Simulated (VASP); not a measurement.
Here is a VASP 6.6.1 calculation.

INCAR

```
SYSTEM = InP
PREC = Accurate
ENCUT = 520
EDIFF = 1E-7
ISMEAR = 0
SIGMA = 0.05
LREAL = .False.
LASPH = .True.
NELM = 100
ALGO = Fast
ISIF = 2
LWAVE = .False.
LCHARG = .False.
LDIPOL = .True.
IDIPOL = 3
DIPOL = 0.5 0.5 0.371
GGA = PE
IVDW = 12
NBANDS = 26
```

KPOINTS

```
Automatic mesh
0
Gamma
  9 9 1
  0 0 0
```

POSCAR

```
InP
1.0
    4.2024829109      0.0000000000      0.0000000000
   -2.1012414555      3.6394569599      0.0000000000
    0.0000000000      0.0000000000     18.5080513898
In P
2 2
Direct
    0.3333333333      0.6666666667      0.2703702075
    0.4444444444      0.5555555556      0.4991368997
    0.6666666667      0.3333333333      0.2431374273
    0.7777777778      0.2222222222      0.4719041195
```

Potentials or basis: VASP PAW PBE potentials, release 64 (In_d, P).

The run is started by

```bash
$ cat potpaw_PBE.64/In_d/POTCAR potpaw_PBE.64/P/POTCAR > POTCAR
$ mpirun -np 1 vasp_std > vasp.out
```

Problem. What does it give for the largest force?

Solution. 0.093 eV/Å.

Problem. Predict the band gap on the k mesh.

Solution. 0.22 eV, indirect (least direct gap 0.46 eV).

Problem. What does it give for the dispersion energy per atom?

Solution. -0.179 eV.

Forces in eV/Å, atoms in the order of the input:
```
In   0.006 -0.003  0.050
In  -0.002  0.001  0.035
P   -0.073  0.042 -0.036
P    0.069 -0.040 -0.049
```

Caveat: spin-orbit coupling is left out, which moves the levels of the heavy elements.

The PBE+D3(BJ) single point behind this (4 atoms in its input) took 6 min (wall time) on one MPI rank of Intel Xeon Platinum 8488C (Sapphire Rapids). The host was shared, so the time is rough.
